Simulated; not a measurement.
Level of theory: DFT PBE, scalar-relativistic, plane waves, PAW. Several structures of Ga2Ge3O were relaxed, and the powder pattern of one of them was computed from 10° to 70° in 2θ (λ = 1.5406 Å; lines under 1 % are left out).

Cu Kα1 powder pattern (kinematic, no thermal factors).
2θ (°) (relative intensity): 22.58 (16), 23.67 (5), 32.94 (24), 33.72 (100), 34.16 (21), 40.96 (13), 41.98 (27), 46.10 (3), 48.42 (35), 48.75 (30), 52.46 (10), 54.06 (6), 54.59 (1), 58.32 (6), 59.81 (9), 60.59 (15), 65.98 (14), 69.09 (4)

Question: Which structure gives it?
A.

```
Ga Ge O
1.0
     3.75640    0.00000    0.00000
     0.00000    3.75640    0.00000
     0.00000    0.00000    7.86892
Ga Ge O
2 3 1
Direct
  0.00000 0.00000 0.08660
  0.50000 0.50000 0.33907
  0.00000 0.00000 0.75174
  0.00000 0.00000 0.42129
  0.50000 0.50000 0.82765
  0.50000 0.50000 0.07365
```

B.

```
Ga Ge O
1.0
     2.97031   -4.43621    0.00000
     2.97031    4.43621    0.00000
     0.00000    0.00000    4.74047
Ga Ge O
2 3 1
Direct
  0.00000 0.50000 0.50000
  0.50000 0.00000 0.50000
  0.29571 0.70429 0.00000
  0.70429 0.29571 0.00000
  0.00000 0.00000 0.50000
  0.50000 0.50000 0.00000
```

C.

```
Ga Ge O
1.0
     5.00469    0.00000    0.00000
     0.00000    5.00469    0.00000
     0.00000    0.00000    4.96361
Ga Ge O
2 3 1
Direct
  0.50000 0.00000 0.00000
  0.00000 0.50000 0.00000
  0.50000 0.00000 0.50000
  0.00000 0.50000 0.50000
  0.00000 0.00000 0.50000
  0.00000 0.00000 0.00000
```

D.

```
Ga Ge O
1.0
     5.43225    0.00000    0.00000
    -2.71613    4.70447    0.00000
     0.00000    0.00000    8.09485
Ga Ge O
2 3 1
Direct
  0.00000 0.00000 0.74569
  0.00000 0.00000 0.25431
  0.50000 0.00000 0.50000
  0.00000 0.50000 0.50000
  0.50000 0.50000 0.50000
  0.00000 0.00000 0.50000
```

Answer: A. Its strongest line, at 2θ = 33.72°, has d = λ/(2 sin θ) = 2.656 Å and is the (1 1 0) reflection of the conventional P4mm cell with a = 3.756 Å, c = 7.869 Å. The others have their strongest lines at 41.2° (B); 35.9° (C); 10.9° (D).

The cells needn't be stable.
